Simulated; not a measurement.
Two free-standing sheets computed with an electronic-structure code: Ti2CO2 (MXene monolayer, relaxed with r2SCAN, a = 3.019 Å); TiO2 (1T monolayer, relaxed with r2SCAN, a = 2.973 Å). Levels count from the vacuum; they are Kohn-Sham or hybrid levels of free sheets, without interface dipoles, strain from stacking or quasiparticle shifts. Simulated, non-magnetic, generated structures, which need not be known phases.

```csv
level,Ti2CO2 valence top (eV),Ti2CO2 conduction bottom (eV),TiO2 valence top (eV),TiO2 conduction bottom (eV)
PBE,-5.68,-5.35,-8.28,-5.50
r2SCAN,-5.94,-5.39,-8.68,-5.54
HSE06,-6.21,-5.15,-9.43,-5.08
PBE0,-6.54,-4.81,-9.83,-4.72
```

Question: Work out the band offsets of the pair with HSE06.

Answer: Valence offset: -6.21 − (-9.43) = 3.22 eV, with Ti2CO2 on top. Conduction offset: |-5.15 − (-5.08)| = 0.07 eV, with Ti2CO2 lower.

Question: Which type of alignment is that, and where do carriers collect?

Answer: Type I: both edges of Ti2CO2 lie inside the gap of TiO2, so electrons and holes collect in Ti2CO2. One offset is under 0.1 eV, so the type isn't safe. The levels disagree: PBE type II, r2SCAN type II, HSE06 type I, PBE0 type I.

Question: What is the lattice mismatch?

Answer: (2.973 − 3.019)/3.019 = -1.5 %, so a stack forms a moiré pattern or strains both layers.

Question: Do the edges of Ti2CO2 straddle the water redox levels at pH 0, −4.44 and −5.67 eV?

Answer: The conduction bottom, -5.15 eV, lies 0.71 eV below H⁺/H₂, and the valence top, -6.21 eV, 0.54 eV below O₂/H₂O: no.

Where an edge lies off the special points, it is a point of the mesh or the k point where a search put PBE's edge or least direct gap, reused for the other functionals, whose own edges may lie a little apart; PBE's own value is read along its path and can be a few hundredths of an eV high.

The meshes of the hybrids are coarse, so their gaps aren't converged to the digits shown.

For some runs the program warns that the potential is rough where the density is thin, which bears on empty states near the vacuum.

Cost: 12 timed runs behind this (inputs of 3 to 5 atoms) needed 3.7 s to 1.8 min of wall time each (median 18 s), on 2 to 4 threads of AMD EPYC 7R13 (Zen 3) or Intel Xeon Platinum 8259CL (Skylake/Cascade Lake), plus one NVIDIA H100 GPU for 4 of the runs. Of these: PBE band structure (2 runs), 3.7 to 4.5 s each on 2 to 4 threads; PBE0 single point (2 runs), 18 s to 1.8 min each on 2 to 4 threads, plus one NVIDIA H100 GPU for one of the runs. Each time covers all that its run computed. The hosts were shared, and the program was a development build.
